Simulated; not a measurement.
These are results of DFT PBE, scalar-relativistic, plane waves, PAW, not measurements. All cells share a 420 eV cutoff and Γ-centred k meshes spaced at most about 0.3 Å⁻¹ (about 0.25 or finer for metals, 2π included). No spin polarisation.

These are static total energies at zero pressure.

Problem. Which of these relaxed structures of As2Se is the lowest in energy?
A.

```
As Se
1.0
     5.67960    0.00000    0.00000
     0.00000    5.67960    0.00000
     0.00000    0.00000    5.00401
As Se
4 2
Cartesian
  1.9946 1.9946 0.0000
  0.8452 4.8344 2.5020
  3.6850 3.6850 0.0000
  4.8344 0.8452 2.5020
  0.0000 0.0000 0.0000
  2.8398 2.8398 2.5020
```

B.

```
As Se
1.0
     4.57376    0.00000    0.00000
    -2.28688    3.96099    0.00000
     0.00000    0.00000    3.37823
As Se
2 1
Direct
  0.33333 0.66667 0.50000
  0.66667 0.33333 0.50000
  0.00000 0.00000 0.00000
```

C.

```
As Se
1.0
     3.45519   -1.88799    0.00000
     3.45519    1.88799    0.00000
    -0.90142    0.00000    5.08072
As Se
2 1
Direct
  0.63772 0.63772 0.86159
  0.36228 0.36228 0.13842
  0.00000 0.00000 0.50000
```

Solution. C. The next of these, B, lies 0.35 eV/atom higher. Forms: C C2/m; B P6/mmm; A P4_2/mnm. Counting Se atoms around As (those within 1.25 times the shortest such distance or 1.15 times the sum of covalent radii, 1.27 where that leaves under three; a plus sign parts nearer from farther groups; the shortest distance is added where it exceeds 1.18 times the sum of covalent radii): C has As 2+1; B has As 6 from 3.1 Å; A has As 3. C holds As–As nets (shortest 2.57 Å); A holds As–As pairs (shortest 2.39 Å) (bonds between like non-metal atoms; other contacts aren't counted). All come from invented guesses. The lowest form computed isn't among them: it has space group P-3m1 (No. 164), 24.1 Å³/atom and lies 137 meV/atom below the best shown. Even the lowest of the cells shown lies +0.08 eV/atom against the elements.

Cells relaxed within their symmetry can be saddle points. Some candidate types were left out of the draw beforehand, so a known form may be missing.
